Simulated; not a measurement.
Runs of the program on EuCl2. It takes space group Fm-3m (No. 225, cubic). The conventional cell has a = 7.142 Å, b = 7.142 Å, c = 7.142 Å, α = 90.00°, β = 90.00°, γ = 90.00°. Eu (site symmetry m-3m) is surrounded by 8 Cl at 3.09 Å. Cl (site symmetry -43m) has 4 Eu at 3.09 Å as nearest neighbours. The cell comes from a database or a generator and needn't be the stable form of this composition.

```csv
level,spin,U,fixed moment (μB),gap on the mesh (eV),pressure (GPa),moment (μB)
LDA+U,"collinear, random start",Eu f U = 5 eV,-,3.04,(b),7.00
PBE+U,"collinear, ferromagnetic start",Eu f U = 4 eV,2,-,-2.6,2.00
PBE+U,"collinear, random start",Eu f U = 7 eV,-,4.16,(c),7.00
LDA+U,"collinear, program default start",Eu f U = 3 eV,-,(a),-5.5,7.00
LDA+U,"collinear, ferromagnetic start",Eu f U = 5 eV,2,-,-7.5,2.00
```

Alike in all rows: task single point; potentials or basis built-in PAW; cell as given; k mesh 5 × 5 × 5; cutoff (eV) 420; smearing gaussian 0.05 eV.

**Question.** Estimate the missing entries.

**Answer.** (a) 2.16; (b) -5.4; (c) -1.5.

Caveats: the magnetic or orbital state may not be the lowest; spin-orbit coupling is left out, which moves the levels of the heavy elements; a cell with one magnetic atom can't hold antiferromagnetic order, which such compounds often take; odd divisions of the mesh miss points on the zone boundary, where band edges often lie, so the gap on the mesh can be too wide (some runs); the PAW data sets come from PBE, with cores solved anew for the run's functional, which leaves a small shift of forces and pressure (some runs); the total moment is fixed, so each spin has its own Fermi level (some runs); the thresholds are loose for stress (some runs).

A k mesh can miss the band edges, and the runs leave out spin-orbit coupling on Eu.

Wall time of the runs with 3 atoms in the input: LDA+U single point (3 runs), 9.9 s to 7.3 min each; PBE+U single point (2 runs), 14 s to 2.1 min each. They ran on 2 threads of Arm Neoverse V1. Launch command: `dft run input.yaml --threads 2 --pin off --max-ram 5632MiB --backend cpu --events-out ev --progress --plain --runs-dir out`. Each time covers all that its run computed. The hosts were shared with other jobs. The program was a development build.
